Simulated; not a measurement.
## A strain series on MgCl2 (fluorite): epitaxial in the xy plane

MgCl2 built on the fluorite prototype, relaxed with r2SCAN, then strained (epitaxial in the xy plane; changes of length per length, axes as in the cell below) with the atoms relaxed again within the symmetry that is left. Space group Fm-3m (No. 225), cubic; a = 6.333 Å in the conventional setting, 21.16 Å³ an atom. Mg has 8 Cl at 2.74 Å; Cl has 4 Mg at 2.74 Å. The calculation is spin-unpolarised, and the structure need not be a phase that has been made.

```xyz
3
Lattice="0.0000 3.1664 3.1664 3.1664 0.0000 3.1664 3.1664 3.1664 0.0000" Properties=species:S:1:pos:R:3 pbc="T T T"
Mg    0.0000    0.0000    0.0000
Cl    1.5832    1.5832    1.5832
Cl    4.7496    4.7496    4.7496
```

Gaps are the least over each mesh (PBE 8×8×8, r2SCAN 8×8×8, HSE06 6×6×6 when unstrained) and the special points, which keep their unstrained names; stress is the change from the unstrained cell, compression positive.

```tsv
strain (%)	free normal strain (%)	gap, PBE (eV)	gap, r2SCAN (eV)	gap, HSE06 (eV)	edges, HSE06	in-plane stress, r2SCAN (GPa)	energy rise, r2SCAN (meV/atom)
-4.59	+0.53	3.382	3.931	4.592	X	+8.90	48.5
0.0	0.00	3.326	4.161	4.594	X → Γ	0.00	0.0
+3.5	-0.17	2.813	3.629	4.060	X → Γ	-4.50	22.6
+3.93	-0.17	2.752	3.565	3.995	X → Γ	-4.95	28.2
```

Q: Estimate the row for a strain of +5.0 %.

A:
```tsv
strain (%)	free normal strain (%)	gap, PBE (eV)	gap, r2SCAN (eV)	gap, HSE06 (eV)	edges, HSE06	in-plane stress, r2SCAN (GPa)	energy rise, r2SCAN (meV/atom)
+5.0	-0.20	2.599	3.406	3.836	X → Γ	-5.98	44.3
```

With HSE06 the edges change from X (direct) to X → Γ (indirect) between -4.59 and 0.0 %. With r2SCAN the edges change from X (direct) to X → Γ (indirect) between -4.59 and 0.0 %. With PBE the edges change from X (direct) to X → Γ (indirect) between -4.59 and 0.0 %.

The meshes of the hybrids are coarse, so their gaps aren't converged to the digits shown.

Wall time of the runs with 3 atoms in the input: PBE single point (5 runs), 1 to 6.3 s each; r2SCAN single point (5 runs), 2.9 to 13 s each; HSE06 single point (5 runs), 34 s to 4.5 min each. They ran on 2 to 4 threads (processor not recorded). Launch command of the longest: `dft run input.yaml --threads 2 --pin off --max-ram 2211MiB --backend cpu --events-out ev --progress --plain --runs-dir out`. Each time covers all that its run computed. The program was a development build.
